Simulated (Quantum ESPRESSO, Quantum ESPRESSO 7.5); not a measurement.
## CdS, zinc blende or diamond type, strained in the (001) plane: a series in biaxial strain in the plane

Aim: how the results for CdS, zinc blende or diamond type, strained in the (001) plane change with biaxial strain in the plane.

Calculated with Quantum ESPRESSO 7.5; plane-wave DFT, PBE, GBRV ultrasoft pseudopotentials.

## 1. Set-up

The structure is cubic, space group F-43m (No. 216). The conventional cell has a = 5.940 Å, b = 5.940 Å, c = 5.940 Å, α = 90.00°, β = 90.00°, γ = 90.00°. Nearest to Cd lie 4 S at 2.57 Å. Nearest to S lie 4 Cd at 2.57 Å. Farther neighbours and most contacts between anions are not listed.

Set-up: The cubic cell is relaxed first; each member is held at its strain in the plane while the axis along [001] relaxes. pwcond (ikind = 0) gives the complex bands along [001] at three points across. Fixed occupations.

Members -2, -1, 0, 1 and 2 took the same steps and show in the table alone.

## 2. Relaxing cell and ions of the reference

The bulk crystal is relaxed in cell and atoms; the members are built on its lattice constants.

File ref.vc.in:

```
&control
  prefix = 'ref.vc'
  outdir = './out'
  pseudo_dir = './pseudo'
  nstep = 40
  forc_conv_thr = 0.001
  calculation = 'vc-relax'
/
&system
  ibrav = 0
  nat = 4
  ntyp = 2
  ecutwfc = 50
  ecutrho = 250
  occupations = 'fixed'
/
&electrons
  conv_thr = 1e-10
  mixing_beta = 0.6
  electron_maxstep = 120
/
&ions
/
&cell
  press_conv_thr = 0.2
/
ATOMIC_SPECIES
  Cd  112.4140  cd_pbe_v1.uspp.F.UPF
  S   32.0600  s_pbe_v1.4.uspp.F.UPF
CELL_PARAMETERS angstrom
  4.20021428024809 0.00000000000000 0.00000000000000
  0.00000000000000 4.20021428024809 0.00000000000000
  0.00000000000000 0.00000000000000 5.94000000000000
ATOMIC_POSITIONS crystal
  Cd  0.000000000000 0.000000000000 0.000000000000
  S   0.500000000000 0.000000000000 0.250000000000
  Cd  0.500000000000 0.500000000000 0.500000000000
  S   0.000000000000 0.500000000000 0.750000000000
K_POINTS automatic
  6 6 6 0 0 0
```

Started as:

```
$ OMP_NUM_THREADS=1 mpirun -n 4 pw.x -nk 4 -in ref.vc.in > ref.vc.out
```

The program printed:

```text
Program PWSCF v.7.5 starts
[citation notice left out]

     Parallel version (MPI & OpenMP), running on       4 processor cores
     Number of MPI processes:                 4
     Threads/MPI process:                     1

     MPI processes distributed on     1 nodes
[...]
Current dimensions of program PWSCF are:
     Max number of different atomic species (ntypx) = 10
     Max number of k-points (npk) =  40000
     Max angular momentum in pseudopotentials (lmaxx) =  4
     Found identity + ( -0.5000 -0.5000 -0.5000) symmetry
     This is a supercell, fractional translations are disabled
     Message from routine setup:
     using ibrav=0 with symmetry is DISCOURAGED, use correct ibrav instead

     K-points division:     npool     =       4
     Subspace diagonalization in iterative solution of the eigenvalue problem:
     a serial algorithm will be used

     G-vector sticks info
     --------------------
     sticks:   dense  smooth     PW     G-vecs:    dense   smooth      PW
     Sum        1245     997    293                47117    33807    5495

     Using Slab Decomposition

     bravais-lattice index     =            0
     lattice parameter (alat)  =       7.9373  a.u.
     unit-cell volume          =     707.1734 (a.u.)^3
     number of atoms/cell      =            4
     number of atomic types    =            2
     number of electrons       =        36.00
     number of Kohn-Sham states=           18
     kinetic-energy cutoff     =      50.0000  Ry
     charge density cutoff     =     250.0000  Ry
     scf convergence threshold =      1.0E-10
     mixing beta               =       0.6000
     number of iterations used =            8  plain     mixing
     energy convergence thresh.=      1.0E-04
     force convergence thresh. =      1.0E-03
     press convergence thresh. =      2.0E-01
     Exchange-correlation=  SLA  PW   PBX  PBC
                           (   1   4   3   4   0   0   0)
     nstep                     =           40

     celldm(1)=   7.937255  celldm(2)=   0.000000  celldm(3)=   0.000000
     celldm(4)=   0.000000  celldm(5)=   0.000000  celldm(6)=   0.000000

     crystal axes: (cart. coord. in units of alat)
               a(1) = (   1.000000   0.000000   0.000000 )
               a(2) = (   0.000000   1.000000   0.000000 )
               a(3) = (   0.000000   0.000000   1.414214 )

     reciprocal axes: (cart. coord. in units 2 pi/alat)
               b(1) = (  1.000000  0.000000  0.000000 )
               b(2) = (  0.000000  1.000000  0.000000 )
               b(3) = (  0.000000  0.000000  0.707107 )

     PseudoPot. # 1 for Cd read from file:
     ./pseudo/cd_pbe_v1.uspp.F.UPF
     Pseudo is Ultrasoft + core correction, Zval = 12.0
     Generated by new atomic code, or converted to UPF format
     Using radial grid of  889 points,  6 beta functions with:
                l(1) =   0
                l(2) =   0
                l(3) =   1
                l(4) =   1
                l(5) =   2
                l(6) =   2
     Q(r) pseudized with  6 coefficients,  rinner =    1.000   1.000   1.000
                                                       1.000   1.000

     PseudoPot. # 2 for S  read from file:
     ./pseudo/s_pbe_v1.4.uspp.F.UPF
     Pseudo is Ultrasoft + core correction, Zval =  6.0
     Generated by new atomic code, or converted to UPF format
     Using radial grid of  907 points,  6 beta functions with:
                l(1) =   0
                l(2) =   0
                l(3) =   1
                l(4) =   1
                l(5) =   2
                l(6) =   2
     Q(r) pseudized with  8 coefficients,  rinner =    1.300   1.300   1.300
                                                       1.300   1.300

     atomic species   valence    mass     pseudopotential
     Cd               12.00   112.41400     Cd( 1.00)
     S                 6.00    32.06000     S ( 1.00)

      8 Sym. Ops. (no inversion) found

   Cartesian axes

     site n.     atom                  positions (alat units)
         1        Cd     tau(   1) = (   0.0000000   0.0000000   0.0000000  )
         2        S      tau(   2) = (   0.5000000   0.0000000   0.3535534  )
         3        Cd     tau(   3) = (   0.5000000   0.5000000   0.7071068  )
         4        S      tau(   4) = (   0.0000000   0.5000000   1.0606602  )

     number of k points=    40
                       cart. coord. in units 2pi/alat
        k(    1) = (   0.0000000   0.0000000   0.0000000), wk =   0.0092593
        k(    2) = (   0.0000000   0.0000000   0.1178511), wk =   0.0185185
        k(    3) = (   0.0000000   0.0000000   0.2357023), wk =   0.0185185
        k(    4) = (   0.0000000   0.0000000  -0.3535534), wk =   0.0092593
        k(    5) = (   0.0000000   0.1666667   0.0000000), wk =   0.0370370
        k(    6) = (   0.0000000   0.1666667   0.1178511), wk =   0.0740741
        k(    7) = (   0.0000000   0.1666667   0.2357023), wk =   0.0740741
        k(    8) = (   0.0000000   0.1666667  -0.3535534), wk =   0.0370370
        k(    9) = (   0.0000000   0.3333333   0.0000000), wk =   0.0370370
        k(   10) = (   0.0000000   0.3333333   0.1178511), wk =   0.0740741
[...]
k(   40) = (  -0.5000000  -0.5000000  -0.3535534), wk =   0.0092593

     Dense  grid:    47117 G-vectors     FFT dimensions: (  40,  40,  60)

     Smooth grid:    33807 G-vectors     FFT dimensions: (  36,  36,  54)

     Estimated max dynamical RAM per process >      86.39 MB

     Estimated total dynamical RAM >     311.04 MB

     Check: negative core charge=   -0.000001

     Initial potential from superposition of free atoms

     starting charge      34.9998, renormalised to      36.0000

     negative rho (up, down):  4.016E-02 0.000E+00
     Starting wfcs are   26 randomized atomic wfcs

     total cpu time spent up to now is        3.6 secs

     per-process dynamical memory:    70.6 Mb

     Self-consistent Calculation

     iteration #  1     ecut=    50.00 Ry     beta= 0.60
     Davidson diagonalization with overlap
     ethr =  1.00E-02,  avg # of iterations =  1.1

     Threshold (ethr) on eigenvalues was too large:
     Diagonalizing with lowered threshold

     Davidson diagonalization with overlap
     ethr =  5.98E-04,  avg # of iterations =  2.0

     negative rho (up, down):  3.905E-02 0.000E+00

     total cpu time spent up to now is        7.3 secs

     total energy              =    -277.74579709 Ry
     estimated scf accuracy    <       0.22471645 Ry

     iteration #  2     ecut=    50.00 Ry     beta= 0.60
[...]
negative rho (up, down):  3.996E-02 0.000E+00

[...]
NEW-OLD atomic charge density approx. for the potential
     New effective cutoffs (rho, wfc):  250.70   50.17

     Check: negative core charge=   -0.000001

     negative rho (up, down):  4.096E-02 0.000E+00

     total cpu time spent up to now is       69.8 secs

     per-process dynamical memory:   100.6 Mb

     Self-consistent Calculation

     iteration #  1     ecut=    50.00 Ry     beta= 0.60
     Davidson diagonalization with overlap
     ethr =  1.00E-06,  avg # of iterations =  2.0

     Threshold (ethr) on eigenvalues was too large:
     Diagonalizing with lowered threshold

     Davidson diagonalization with overlap
     ethr =  1.11E-09,  avg # of iterations =  5.8

     negative rho (up, down):  4.096E-02 0.000E+00

     total cpu time spent up to now is       74.8 secs

     total energy              =    -277.83516772 Ry
     estimated scf accuracy    <       0.00000059 Ry

[...]
iteration #  8     ecut=    50.00 Ry     beta= 0.60
[...]
negative rho (up, down):  4.097E-02 0.000E+00

[...]
End of self-consistent calculation

[...]
highest occupied level (ev):     5.0202

!    total energy              =    -277.83516784 Ry
     estimated scf accuracy    <          2.2E-13 Ry

     The total energy is the sum of the following terms:
     one-electron contribution =     -81.04260345 Ry
     hartree contribution      =      66.82546872 Ry
     xc contribution           =     -95.67740852 Ry
     ewald contribution        =    -167.94062459 Ry

     convergence has been achieved in   8 iterations

     negative rho (up, down):  4.097E-02 0.000E+00

     Forces acting on atoms (cartesian axes, Ry/au):

     atom    1 type  1   force =     0.00000000    0.00000000    0.00000000
     atom    2 type  2   force =     0.00000000    0.00000000    0.00000001
     atom    3 type  1   force =     0.00000000    0.00000000    0.00000000
     atom    4 type  2   force =     0.00000000    0.00000000   -0.00000001

     Total force =     0.000000     Total SCF correction =     0.000000

     Computing stress (Cartesian axis) and pressure

     negative rho (up, down):  4.097E-02 0.000E+00
          total   stress  (Ry/bohr**3)                   (kbar)     P=       -1.64
  -0.00001082  -0.00000000   0.00000000           -1.59       -0.00        0.00
  -0.00000000  -0.00001082   0.00000000           -0.00       -1.59        0.00
   0.00000000   0.00000000  -0.00001172            0.00        0.00       -1.72

     Energy error            =      4.1E-05 Ry
     Gradient error          =      1.2E-08 Ry/Bohr
     Cell gradient error     =      1.7E+00 kbar

     number of scf cycles    =   3
     number of bfgs steps    =   2

     enthalpy           old  =    -277.8351263577 Ry
     enthalpy           new  =    -277.8351678445 Ry

     CASE: enthalpy          _new < enthalpy          _old

     new trust radius        =       0.0059577119 bohr
     new conv_thr            =            1.0E-12 Ry

     new unit-cell volume =    700.83203 a.u.^3 (   103.85259 Ang^3 )
     density =      4.62010 g/cm^3

CELL_PARAMETERS (angstrom)
   4.187813814  -0.000000000   0.000000000
  -0.000000000   4.187813814   0.000000000
   0.000000000   0.000000000   5.921648320

ATOMIC_POSITIONS (crystal)
Cd               0.0000000000        0.0000000000        0.0000000000
S                0.5000000000        0.0000000000        0.2499999966
Cd               0.5000000000        0.5000000000        0.5000000000
S               -0.0000000000        0.5000000000        0.7500000034

[...]
NEW-OLD atomic charge density approx. for the potential
     New effective cutoffs (rho, wfc):  251.26   50.28

     Check: negative core charge=   -0.000001

     negative rho (up, down):  4.109E-02 0.000E+00

     total cpu time spent up to now is       93.4 secs

     per-process dynamical memory:   100.6 Mb

[...]
!    total energy              =    -277.83518033 Ry
[...]
Total force =     0.000000     Total SCF correction =     0.000000
[...]
Self-consistent Calculation

     iteration #  1     ecut=    50.00 Ry     beta= 0.60
     Davidson diagonalization with overlap
     ethr =  1.00E-06,  avg # of iterations = 11.8

     negative rho (up, down):  3.948E-02 0.000E+00

     total cpu time spent up to now is      123.5 secs

     total energy              =    -277.74287600 Ry
     estimated scf accuracy    <       0.23217793 Ry

[...]
iteration # 17     ecut=    50.00 Ry     beta= 0.60
[...]
negative rho (up, down):  4.110E-02 0.000E+00

[...]
End of self-consistent calculation

          k = 0.0000 0.0000 0.0000 (  4185 PWs)   bands (ev):

    -7.0644  -6.5524  -2.5027  -2.5027  -2.5027  -2.3043  -2.1950  -2.1950
    -2.0807  -2.0807  -2.0048  -1.6797   1.2860   3.3127   3.3127   5.0595
     5.0595   5.0596

          k = 0.0000 0.0000 0.1182 (  4181 PWs)   bands (ev):

    -7.0298  -6.5858  -2.4849  -2.4849  -2.4840  -2.2980  -2.2191  -2.2191
    -2.0874  -2.0756  -2.0098  -1.7794   1.5088   3.4148   3.4148   4.4694
     4.9185   4.9185

          k = 0.0000 0.0000 0.2364 (  4157 PWs)   bands (ev):

    -6.9351  -6.6780  -2.4346  -2.4346  -2.4248  -2.2917  -2.2818  -2.2818
    -2.1016  -2.0618  -2.0237  -1.9739   2.0687   3.6186   3.7004   3.7004
     4.5588   4.5588

          k = 0.0000 0.0000-0.3546 (  4170 PWs)   bands (ev):

    -6.8059  -6.8059  -2.3613  -2.3613  -2.3613  -2.3613  -2.3363  -2.3363
    -2.0921  -2.0921  -2.0428  -2.0428   2.8019   2.8019   4.1120   4.1120
     4.1120   4.1120

          k = 0.0000 0.1672 0.0000 (  4176 PWs)   bands (ev):

    -6.9973  -6.5551  -2.4830  -2.4707  -2.4461  -2.3085  -2.2175  -2.1865
    -2.0876  -2.0757  -2.0230  -1.6058   1.3078   2.9217   3.4641   3.9963
     4.7709   4.9876

          k = 0.0000 0.1672 0.1182 (  4180 PWs)   bands (ev):

    -6.9671  -6.5837  -2.4693  -2.4692  -2.4080  -2.3138  -2.2419  -2.1953
    -2.0813  -2.0813  -2.0230  -1.6927   1.4403   3.0922   3.5548   3.5923
     4.8691   4.8692

[...]
highest occupied level (ev):     5.0596

!    total energy              =    -277.83501949 Ry
     estimated scf accuracy    <          4.8E-14 Ry

     The total energy is the sum of the following terms:
     one-electron contribution =     -80.75740247 Ry
     hartree contribution      =      66.72719463 Ry
     xc contribution           =     -95.68273888 Ry
     ewald contribution        =    -168.12207277 Ry

     convergence has been achieved in  17 iterations

     negative rho (up, down):  4.110E-02 0.000E+00

     Forces acting on atoms (cartesian axes, Ry/au):

     atom    1 type  1   force =     0.00000000    0.00000000    0.00000000
     atom    2 type  2   force =     0.00000000    0.00000000    0.00000001
     atom    3 type  1   force =     0.00000000    0.00000000    0.00000000
     atom    4 type  2   force =     0.00000000    0.00000000   -0.00000001

     Total force =     0.000000     Total SCF correction =     0.000000
     SCF correction compared to forces is large: reduce conv_thr to get better values

     Computing stress (Cartesian axis) and pressure

     negative rho (up, down):  4.110E-02 0.000E+00
          total   stress  (Ry/bohr**3)                   (kbar)     P=        0.29
   0.00000226   0.00000000   0.00000000            0.33        0.00        0.00
   0.00000000   0.00000226   0.00000000            0.00        0.33        0.00
   0.00000000   0.00000000   0.00000142            0.00        0.00        0.21

[...]
=------------------------------------------------------------------------------=
   JOB DONE.
=------------------------------------------------------------------------------=
```

Wall time 2.8 min (4 MPI ranks of Intel Xeon Platinum 8259CL at 2.50GHz (Skylake/Cascade Lake), shared host); peak memory 0.51 GiB.

The steps of the relaxation:

```tsv
step	energy less that of the first step (eV)	largest force (eV/Å)	volume (Å³)
1	0.0000	0.0000	104.79
2	-0.0006	0.0000	104.55
3	-0.0012	0.0000	104.19
4	-0.0013	0.0000	103.85
5	0.0009	0.0000	103.85
```

```tsv
cell as run	before	after	change
a (Å)	4.200	4.188	-0.3 %
b (Å)	4.200	4.188	-0.3 %
c (Å)	5.940	5.922	-0.3 %
volume (Å³/atom)	26.20	25.96	-0.9 %
```

The relaxed structure:

```xyz
4
Lattice="4.1878 0.0000 0.0000 0.0000 4.1878 0.0000 0.0000 0.0000 5.9216" Properties=species:S:1:pos:R:3 pbc="T T T"
Cd    0.0000    0.0000    0.0000
S     2.0939    0.0000    1.4804
Cd    2.0939    2.0939    2.9608
S     0.0000    2.0939    4.4412
```

 The last row is no step: it is a fresh SCF in the final cell with a new plane-wave basis, +2 meV from the row before.

Numbers from this step:

- free energy: -3780.1380 eV
- valence top, on the run's zero: 5.060 eV

(Part 1 of 6 ends here.)

[Logs are printed without paths, hosts, clocks, repeated set-up lines and the standing remarks that a program may print on its own settings, such as how far it seeks lower states.]

[Hosts, paths, dates, database ids (printed as entryN), source tags and the programs' standing remarks are cut or masked in the printed files.]

[Maps of the electrostatic potential energy from the unnamed code leave out the sawtooth potential of an applied field or a dipole correction, so their vacuum need not be flat; planar profiles and work functions include it.]
